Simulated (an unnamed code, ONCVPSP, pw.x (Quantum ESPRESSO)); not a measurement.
**Equation-of-state test of one ONCV potential (magnesium)**

Mg, optimised norm-conserving Vanderbilt (ONCV), made with ONCVPSP 4.0.1.1 (patched build) (PBE, scalar-relativistic). Core [Ne], reference 3s2. Waves: 3s: rc 2.60 bohr, ncon 3, nbas 7, qcut 2.8 1/bohr, 2 projectors, debl 2.6 Ha; p scattering state at 0.24 Ha: rc 2.25 bohr, ncon 4, nbas 9, qcut 3.4 1/bohr, 2 projectors, debl 3 Ha; d scattering state at 0.04 Ha: rc 2.15 bohr, ncon 4, nbas 8, qcut 4.4 1/bohr, 2 projectors, debl 0.9 Ha. Local part: polynomial inside 1.90 bohr (lpopt 4, dvloc0 4 Ha). Core correction: none.

Atomic tests: cutoffs needed: 2.8 Ha and 4.3 Ha (the cutoffs (Ha) at which the residual kinetic energy of the hardest occupied pseudo-wave falls to 1 and 0.1 mHa per electron) The cutoffs count occupied waves only; projector 2 of the s channel, the hardest unoccupied one, needs 26 Ha at the loose tolerance.; ghost test: no bound ghost flagged; no localised positive-energy state flagged; configuration tests: 1 of 4 tests not solved or not reliable.

Crystal test: fcc Mg in pw.x 7.5, no spin, 13³ k-points, Fermi–Dirac smearing 0.01 Ry, cutoffs 35/140 Ry. The lattice is a test structure that the element need not adopt, and mesh and smearing are coarse.

pw.x input:

```
&control
  calculation='scf', prefix='x', pseudo_dir='./', outdir='./tmp', tstress=.true., disk_io='none'
/
&system
  ibrav=0, nat=1, ntyp=1, ecutwfc=35, ecutrho=140, nbnd=8,
  occupations='smearing', smearing='fd', degauss=0.01
/
&electrons
  conv_thr=1e-09, mixing_beta=0.4, electron_maxstep=70
/
ATOMIC_SPECIES
Mg 1.0 Mg.UPF
CELL_PARAMETERS angstrom
  0.00000000 2.26363734 2.26363734
  2.26363734 0.00000000 2.26363734
  2.26363734 2.26363734 0.00000000
ATOMIC_POSITIONS crystal
Mg 0.0000 0.0000 0.0000
K_POINTS automatic
13 13 13 0 0 0
```

```bash
pw.x < Mg.scf.in > Mg.scf.out
```

How does the run end?

It converges; the pressure is 0.31 GPa against -0.07 GPa from all-electron LAPW. Atomic configuration tests: 1 of 4 tests not solved or not reliable. The log shows:

```
     using ibrav=0 with symmetry is DISCOURAGED, use correct ibrav instead
     lattice parameter (alat)  =       6.0495  a.u.
     unit-cell volume          =     156.5479 (a.u.)^3
     number of electrons       =         2.00
     number of Kohn-Sham states=            8
     kinetic-energy cutoff     =      35.0000  Ry
     charge density cutoff     =     140.0000  Ry
     scf convergence threshold =      1.0E-09
     Exchange-correlation= PBE
     number of k points=    84  Fermi-Dirac smearing, width (Ry)=  0.0100
     iteration #  1     ecut=    35.00 Ry     beta= 0.40
     total energy              =      -1.76485415 Ry
     estimated scf accuracy    <       0.00363653 Ry
     iteration #  2     ecut=    35.00 Ry     beta= 0.40
     total energy              =      -1.76512534 Ry
     estimated scf accuracy    <       0.00131265 Ry
     iteration #  3     ecut=    35.00 Ry     beta= 0.40
     total energy              =      -1.76514363 Ry
     estimated scf accuracy    <       0.00000086 Ry
     iteration #  4     ecut=    35.00 Ry     beta= 0.40
     total energy              =      -1.76514429 Ry
     estimated scf accuracy    <       0.00000029 Ry
     iteration #  5     ecut=    35.00 Ry     beta= 0.40
     total energy              =      -1.76514430 Ry
     estimated scf accuracy    <          3.6E-09 Ry
     iteration #  6     ecut=    35.00 Ry     beta= 0.40
     the Fermi energy is     3.5648 ev
!    total energy              =      -1.76514430 Ry
     estimated scf accuracy    <          3.1E-10 Ry
     smearing contrib. (-TS)   =      -0.00202468 Ry
     The total energy is F=E-TS. E is the sum of the following terms:
     one-electron contribution =       1.22976871 Ry
     hartree contribution      =       0.00334476 Ry
     xc contribution           =      -0.85259944 Ry
     ewald contribution        =      -2.14363365 Ry
     convergence has been achieved in   6 iterations
          total   stress  (Ry/bohr**3)                   (kbar)     P=        3.13
     Message from routine punch:
     Nothing written, as per user request (disk_io='none')
```

Cost: one of the runs behind this, made with ONCVPSP, took 2.7 s (wall time) on one thread of AMD EPYC 9R45. The command was `oncvpsp.x < Mg.dat > Mg.out`. The machine was shared, so the time is rough.
